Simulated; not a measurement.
## Structures of Au$_{3}$S: which is lowest?

Plane-wave DFT with scalar-relativistic PAW potentials, cutoff 420 eV, Γ-centred meshes chosen by cell and gap, Gaussian smearing with energies taken to zero width. Every cell was relaxed (cell and atoms) in a run of its own, within the symmetry of its start. Functional: PBE.

Relaxed structures (starts from databases or built by putting these elements on another compound's sites):
A. P6/mmm, 4 atoms in the computed cell, a = 4.789 Å, c = 4.740 Å; sites (symmetry × multiplicity) S 6/mmm × 1, Au -6m2 × 2 + 6/mmm × 1; start: built
B. Fm-3m, 4 atoms in the computed cell, a = 6.617 Å; sites (symmetry × multiplicity) S m-3m × 4, Au -43m × 8 + m-3m × 4; start: built
C. Pm-3m, 4 atoms in the computed cell, a = 4.150 Å; sites (symmetry × multiplicity) S m-3m × 1, Au 4/mm.m × 3; start: built

Problem. Rank them by energy. Could pressure change the order?

Solution.
| structure | group | E − E(lowest) (meV/atom) | V (Å³/atom) | gap on mesh (eV) |
| --- | --- | --- | --- | --- |
| C | Pm-3m | 0.0 | 17.87 | 0.00 |
| B | Fm-3m | 59 | 18.11 | 0.00 |
| A | P6/mmm | 109 | 23.54 | 0.00 |

C is lowest, 59 meV/atom under B. The lowest is also the densest of these, so pressure wouldn't bring one of the others in at first order. Other structures may lie lower than all of these, and vibrations aren't counted.

Spin-orbit coupling is left out, which matters for the bands of heavy elements. Spin polarisation was left out, and a magnetic state may lie lower.

Run times: 3 timed runs behind this (PBE cell relaxation; inputs of 4 atoms) took 29 to 84 s of wall time each, on one thread of Intel Xeon Platinum 8488C (Sapphire Rapids). Launch command: `dft run input.yaml --threads 1 --pin off --max-ram 2560MiB --backend cpu --events-out ev --progress --plain --runs-dir out`. The hosts were shared, and the program was a development build.
